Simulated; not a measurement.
All numbers below come from an electronic-structure code, DFT PBE, scalar-relativistic, plane waves, PAW. All cells share a 420 eV cutoff and Γ-centred k meshes spaced at most about 0.3 Å⁻¹ (2π included). No spin polarisation in the final relaxations.

Temperature and zero-point effects are left out.

Two relaxed structures of Sc₂AlN₃:

A.

```cif
data_structure
_symmetry_space_group_name_H-M 'P-3m1'
_symmetry_Int_Tables_number 164
_cell_length_a 3.1021
_cell_length_b 3.1021
_cell_length_c 7.5443
_cell_angle_alpha 90.000
_cell_angle_beta 90.000
_cell_angle_gamma 120.000
_cell_volume 62.87
loop_
_atom_site_label
_atom_site_type_symbol
_atom_site_symmetry_multiplicity
_atom_site_Wyckoff_symbol
_atom_site_fract_x
_atom_site_fract_y
_atom_site_fract_z
_atom_site_occupancy
Sc1 Sc 2 d 0.66667 0.33333 0.82491 1
Al1 Al 1 b 0.00000 0.00000 0.50000 1
N1 N 2 d 0.33333 0.66667 0.65042 1
N2 N 1 a 0.00000 0.00000 0.00000 1
```

B.

```cif
data_structure
_symmetry_space_group_name_H-M 'P3m1'
_symmetry_Int_Tables_number 156
_cell_length_a 3.3347
_cell_length_b 3.3347
_cell_length_c 8.2777
_cell_angle_alpha 90.000
_cell_angle_beta 90.000
_cell_angle_gamma 120.000
_cell_volume 79.72
loop_
_atom_site_label
_atom_site_type_symbol
_atom_site_symmetry_multiplicity
_atom_site_Wyckoff_symbol
_atom_site_fract_x
_atom_site_fract_y
_atom_site_fract_z
_atom_site_occupancy
Sc1 Sc 1 b 0.33333 0.66667 0.67402 1
Sc2 Sc 1 c 0.66667 0.33333 0.32497 1
Al1 Al 1 a 0.00000 0.00000 0.00353 1
N1 N 1 b 0.33333 0.66667 0.93233 1
N2 N 1 c 0.66667 0.33333 0.58172 1
N3 N 1 a 0.00000 0.00000 0.23343 1
```

Task: Which would you expect to be lower, and how large is the difference?

Result: A is lower, by 169 meV/atom. A has Sc and Al ordered on rock salt sites, space group P-3m1 (No. 164), 10.5 Å³/atom and a gap of 0.42 eV on its mesh; B has Sc and Al ordered on zinc blende sites, space group P3m1 (No. 156), 13.3 Å³/atom and a gap of 2.67 eV. Counting N atoms around Al and Sc (those within 1.25 times the shortest such distance or 1.15 times the sum of covalent radii), A has Sc 6, Al 6 and B has Sc 4, Al 4. The denser one is the lower, and pressure would at first widen the difference. Both come from invented guesses.

Kohn–Sham gaps at this level usually fall short of measured ones. With atoms moved at random, P-3m1 came back. Other cells relaxed within their symmetry can be saddle points.

Timing: of two of the runs behind this (PBE cell relaxation; inputs of 6 atoms), the shorter needed 58 s of wall time and the longer 68 s, on one thread of AMD EPYC (Zen 3). Launch command: `dft run input.yaml --threads 1 --pin off --max-ram 2560MiB --backend cpu --events-out ev --progress --plain --runs-dir out`. The hosts were shared with other jobs. The program was a development build.
